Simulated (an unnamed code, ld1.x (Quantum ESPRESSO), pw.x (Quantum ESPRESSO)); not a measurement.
# Equation-of-state test of one PAW potential (scandium)

scandium, PAW, made with ld1.x (Quantum ESPRESSO) 7.5 (PBE, scalar-relativistic). Core [Ne], reference 3s2 3p6 3d1 4s0 4p0 (charge +2). Waves: 3s (bound): rcut 1.40, rcutus 1.65 bohr; 4s (bound, empty): rcut 1.40, rcutus 1.65 bohr; 3p (bound): rcut 1.55, rcutus 1.90 bohr; 4p (bound, empty): rcut 1.55, rcutus 1.90 bohr; 3d (bound): rcut 1.20, rcutus 1.60 bohr; 3d channel at 2.8 Ry: rcut 1.20, rcutus 1.60 bohr. Local part: all-electron potential smoothed inside 1.35 bohr (lloc = -1). Core correction: Bessel-smoothed model core inside 1.65 bohr. Augmentation charge: BG, radius 1.20 bohr.

Atomic tests: configuration tests: test run stopped at test 3 of 7 (negative rho); lowest eigenvalue of the overlap operator: -0.72 (p channel); it is negative, so in a basis up to 400 Ry S is not positive definite.

Crystal test: bcc Sc in pw.x 7.5, no spin, 13³ k-points, Fermi–Dirac smearing 0.01 Ry, cutoffs 50/520 Ry. The lattice is a test structure that the element need not adopt, and mesh and smearing are coarse.

pw.x input:

```
&control
  calculation='scf', prefix='x', pseudo_dir='./', outdir='./tmp', tstress=.true., disk_io='low'
/
&system
  ibrav=0, nat=1, ntyp=1, ecutwfc=50, ecutrho=520, nbnd=13,
  occupations='smearing', smearing='fd', degauss=0.01
/
&electrons
  conv_thr=1e-09, mixing_beta=0.4, electron_maxstep=70
/
ATOMIC_SPECIES
Sc 1.0 Sc.UPF
CELL_PARAMETERS angstrom
  -1.84233498 1.84233498 1.84233498
  1.84233498 -1.84233498 1.84233498
  1.84233498 1.84233498 -1.84233498
ATOMIC_POSITIONS crystal
Sc 0.0000 0.0000 0.0000
K_POINTS automatic
13 13 13 0 0 0
```

```bash
pw.x < Sc.scf.in > Sc.scf.out
```

How does the run end?

Failed (cdiaghg: S matrix not positive definite). The atomic test gives a lowest overlap eigenvalue of -0.72 in the p channel. The ghost test of this file was not conclusive. Its overlap operator is not positive definite. Atomic configuration tests: test run stopped at test 3 of 7 (negative rho). The log shows:

```
Message from routine setup:
     using ibrav=0 with symmetry is DISCOURAGED, use correct ibrav instead
     lattice parameter (alat)  =       6.0301  a.u.
     unit-cell volume          =     168.7961 (a.u.)^3
     number of electrons       =        11.00
     number of Kohn-Sham states=           13
     kinetic-energy cutoff     =      50.0000  Ry
     charge density cutoff     =     520.0000  Ry
     scf convergence threshold =      1.0E-09
     Exchange-correlation= SLA  PW   PBX  PBC
     number of k points=    84  Fermi-Dirac smearing, width (Ry)=  0.0100
     iteration #  1     ecut=    50.00 Ry     beta= 0.40
     Error in routine cdiaghg (45):
     S matrix not positive definite
```
